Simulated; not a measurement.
**LuN (rocksalt): zero-pressure volume and bulk modulus with rPW86-PBE + rVV10**

One table from this session's results is given with a row withheld; the runs are named, their logs left out.

Method: DFT rPW86-PBE + rVV10, scalar-relativistic, plane waves, PAW.

1 further run of the same task is left out (for a known fault of the program).

## The system as given

Symmetry: Fm-3m, No. 225, cubic system. The conventional cell has a = 4.766 Å, b = 4.766 Å, c = 4.766 Å, α = 90.00°, β = 90.00°, γ = 90.00°. Lu (site symmetry m-3m) has 6 N at 2.38 Å as nearest neighbours. N (site symmetry m-3m) is surrounded by 6 Lu at 2.38 Å.

Coordinates:

```
CELL_PARAMETERS angstrom
0.00000 2.38300 2.38300
2.38300 0.00000 2.38300
2.38300 2.38300 0.00000
ATOMIC_POSITIONS crystal
Lu 0.50000 0.50000 0.50000
N 0.00000 0.00000 0.00000
```

At PBE, an earlier run found -0.50 GPa for this cell of 13.532 Å³/atom (8×8×8 mesh), a metal on this mesh.

Set-up of the first run:

input.yaml

```yaml
crystal:
  lattice:
    - [0.0, 2.3829990674, 2.3829990674]
    - [2.3829990674, 0.0, 2.3829990674]
    - [2.3829990674, 2.3829990674, 0.0]
  atoms:
    - { symbol: Lu, position: [0.5, 0.5, 0.5] }
    - { symbol: "N", position: [0.0, 0.0, 0.0] }
basis:
  ecutwfc: 420
  ecutrho_ratio: 4
kpoints:
  mp_grid: { grid: [8, 8, 8] }
hamiltonian:
  xc: { exchange: rpw86, correlation: pbe }
  dispersion: rvv10
scf:
  occupations: { method: gaussian, width: 0.05 }
output:
  forces: true
  stress: true
  eigenvalues: true
```

On the command line:

```
dft run input.yaml --threads 4 --pin off --max-ram 6144MiB --backend cpu --events-out ev --progress --plain --runs-dir out
```

Steps of the session up to this table: At the given cell; Stepping to 13.706 Å³/atom; Stepping to 13.683 Å³/atom; Volume × 0.98 of the new zero; Volume × 1.02 of the new zero; Volume × 0.96 of the new zero; Volume × 1.04 of the new zero.

One of the session's tables, all rows but one given; the rest of the session is left out.

It belongs to the step «Energy and pressure against volume». 

```
volume (Å³/atom)  energy (meV/atom)  pressure (GPa)
          13.136              12.41            7.61
          13.409               3.00            3.59
          13.683               0.00            0.00
          13.957                  ?               ?
          14.230              10.75           -6.12
```

**Question.** Estimate the row for volume (Å³/atom) = 13.957.

Worked estimate for «energy (meV/atom)». A straight line through the neighbours (13.683, 0.00) and (14.230, 10.75) gives 0.00 + (10.75 − 0.00) × (13.957 − 13.683) / (14.230 − 13.683) = 5.38; a parabola fitted to 3 rows on both sides gives 2.60.

**Answer.** energy (meV/atom): 2.75; pressure (GPa): -3.21. In «energy (meV/atom)» the line misses by +2.63 and the parabola by -0.15.

Run times: 8 of the runs behind this (inputs of 2 atoms) took 0.76 to 1.3 s of wall time each (median 1.2 s), on 4 threads of Arm Neoverse N1. For example: PBE single point, 0.76 s. The hosts were shared, so the times are rough. The program was a development build.
